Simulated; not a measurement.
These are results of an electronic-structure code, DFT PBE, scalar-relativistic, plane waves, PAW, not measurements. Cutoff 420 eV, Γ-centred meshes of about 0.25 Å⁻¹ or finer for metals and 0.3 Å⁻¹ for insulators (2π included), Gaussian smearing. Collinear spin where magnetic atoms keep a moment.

Relaxed structures of Ca2Fe2O, with energies over the first row. Coordination counts Ca or Fe atoms around O (for each partner element, those within 1.25 times its shortest distance or 1.15 times the sum of covalent radii, where it is the nearest in units of that sum or under 1.3).

```tsv
#	form	sites	V (Å³/atom)	coordination	ΔE (meV/atom)	moments
1	P-3m1	Ca 2d; Fe 2d; O 1a	17.3	O 6	0	no moments
2	R-3m	Ca 6c; Fe 6c; O 3a	17.3	O 6	38	no moments
```

A further structure, relaxed alike (ferromagnetic moments up to 2.3 μB):

```
CELL_PARAMETERS angstrom
3.30639 0.00000 0.00000
0.00000 3.30639 0.00000
0.00000 0.00000 8.41194
ATOMIC_POSITIONS crystal
Ca 0.50000 0.50000 0.66483
Ca 0.00000 0.00000 0.31588
Fe 0.00000 0.50000 0.96764
Fe 0.50000 0.00000 0.96764
O 0.50000 0.50000 0.40401
```

Problem. Place it among the others.

Solution. It is the highest, 91 meV/atom above row 1, with space group P4mm (No. 99) and 18.4 Å³/atom. Counting Ca or Fe atoms around O, this cell has O 5 and row 1 has O 6. Ca on its first site is surrounded by 1 O at 2.19 Å, 4 Fe at 3.04 Å, 4 Ca at 3.31 Å and 4 Ca at 3.75 Å; around Ca on its second site lie 4 O at 2.45 Å, 4 Ca at 3.31 Å, 4 Fe at 3.36 Å and 4 Ca at 3.75 Å; Fe is surrounded by 4 Fe at 2.34 Å, 2 Ca at 3.04 Å, 4 Fe at 3.31 Å and 2 Ca at 3.36 Å; O is surrounded by 1 Ca at 2.19 Å and 4 Ca at 2.45 Å.

A magnetic state wasn't ruled out in cells without spin, among them R-3m. No Hubbard U is applied to the 3d shell of Fe. The magnetic state reached may not be the lowest. Trial moments fell under 0.15 μB along the way in P-3m1; another start might hold them. Row 1 has imaginary phonons (to 54i cm⁻¹), so it is a saddle point at this level. Other cells relaxed within their symmetry can be saddle points. Some candidate types were left out of the draw beforehand, so a known form may be missing.

Run times: 6 of the runs behind this (1 unconverged or failed) lasted 32 s to 2.8 min of wall time each (median 92 s), on 1 to 3 threads of Intel Xeon 6975P-C (Granite Rapids). Among them: PBE cell relaxation (4 runs, 5 atoms), 32 s to 2.8 min each on one thread; PBE phonon run, 2 min on 3 threads. Launch command of the longest: `dft run input.yaml --threads 1 --pin off --max-ram 2560MiB --backend cpu --events-out ev --progress --plain --runs-dir out`. This isn't a like-for-like benchmark. The hosts were shared, and the program was a development build.
